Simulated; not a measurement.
**Notes on ThTeO**

```
CELL_PARAMETERS angstrom
4.14237 0.00000 0.00000
0.00000 4.14237 0.00000
0.00000 0.00000 7.74474
ATOMIC_POSITIONS crystal
Te 0.00000 0.50000 0.63500
Te 0.50000 0.00000 0.36500
Th 0.00000 0.50000 0.17000
Th 0.50000 0.00000 0.83000
O 0.00000 0.00000 0.00000
O 0.50000 0.50000 0.00000
```

The numbers come from plane-wave PAW DFT: r2SCAN, no spin polarisation, 500 eV, 6×6×4 Γ-centred k points, cold occupations (width 0.2131 eV). Nothing was relaxed.

Q: Is it stable against the elements?

A: -2.88 eV an atom against the elements' usual phases (free molecules for gases, crystals otherwise, with no correction for O₂ or N₂), so it is bound against them; other compounds may still compete. Relaxing would lower it.

Q: What does the stress say?

A: The pressure is -1.6 GPa (compression positive), so with the atoms held at these fractions the cell would first shrink.

Q: Which element gives electrons and which takes them?

A: Bader charges in e: Th +2.43, Te -1.05, O -1.39. In the mean Th gives up most and O takes most.

Q: Metal or insulator? Give the gap.

A: The gap is 0.60 eV, direct at the points sampled.

Origin: a known structure type with other elements, at an estimated volume, so it need not be a known compound. Caveats: no spin-orbit coupling, which can shift this gap by tenths of an eV; wide smearing; the gap is not wide against the smearing.

Run time: the run behind this (6 atoms in its input) needed 66 s on one thread (processor not recorded). The program was a development build.
